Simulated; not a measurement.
## BiPb₃: from a trial structure to a relaxed crystal

Method: DFT PBE, scalar-relativistic, plane waves, PAW. Cutoff 420 eV, Γ-centred k mesh, Gaussian smearing, no spin polarisation in the final step.

BiPb₃ was placed on the BiF3 (D0_3) structure type (Fm-3m, No. 225), with Pb in place of F, at a guessed volume.

```
Bi Pb
1.0
     0.00000    4.12981    4.12981
     4.12981    0.00000    4.12981
     4.12981    4.12981    0.00000
Bi Pb
1 3
Direct
  0.00000 0.00000 0.00000
  0.50000 0.50000 0.50000
  0.25000 0.25000 0.25000
  0.75000 0.75000 0.75000
```

Cell and atoms relax at zero pressure; the relaxation can't lower the symmetry of the start.

Formation energies are uncorrected and refer to the elements' standard structures at the same level.

(1) Describe the relaxed structure.

(2) What are its volume, energy, density and gap?

Results:

(1) It keeps Fm-3m (No. 225). The result has the BiF3 (D0_3) structure. Conventional cell: a = 7.987 Å. Bi has 8 Pb at 3.46 Å and 6 Pb at 3.99 Å; around Pb on Wyckoff site b (1 atom of the primitive cell) lie 8 Pb at 3.46 Å and 6 Bi at 3.99 Å; around Pb on Wyckoff site c (2 atoms of the primitive cell) lie 4 Bi at 3.46 Å, 4 Pb at 3.46 Å and 6 Pb at 3.99 Å.

```cif
data_structure
_symmetry_space_group_name_H-M 'Fm-3m'
_symmetry_Int_Tables_number 225
_cell_length_a 7.9869
_cell_length_b 7.9869
_cell_length_c 7.9869
_cell_angle_alpha 90.000
_cell_angle_beta 90.000
_cell_angle_gamma 90.000
_cell_volume 509.49
loop_
_atom_site_label
_atom_site_type_symbol
_atom_site_symmetry_multiplicity
_atom_site_Wyckoff_symbol
_atom_site_fract_x
_atom_site_fract_y
_atom_site_fract_z
_atom_site_occupancy
Bi1 Bi 4 a 0.00000 0.00000 0.00000 1
Pb1 Pb 4 b 0.50000 0.00000 0.00000 1
Pb2 Pb 8 c 0.25000 0.75000 0.75000 1
```

(2) The volume per atom is 31.84 Å³. The density is 10.83 g/cm³, the energy over the elements is 0.05 eV/atom and the gap on the 10×10×10 mesh is 0 eV (a metal).

The final run used a 10×10×10 mesh on its 4-atom cell and 0.10 eV smearing. The k mesh leaves about 4 meV/atom of noise in metals. Spin–orbit coupling is left out. A structure relaxed within its symmetry needn't be a true minimum.

Cost: 3 runs of about 1.8 core-minutes in all, on Arm Neoverse V1 (shared hosts).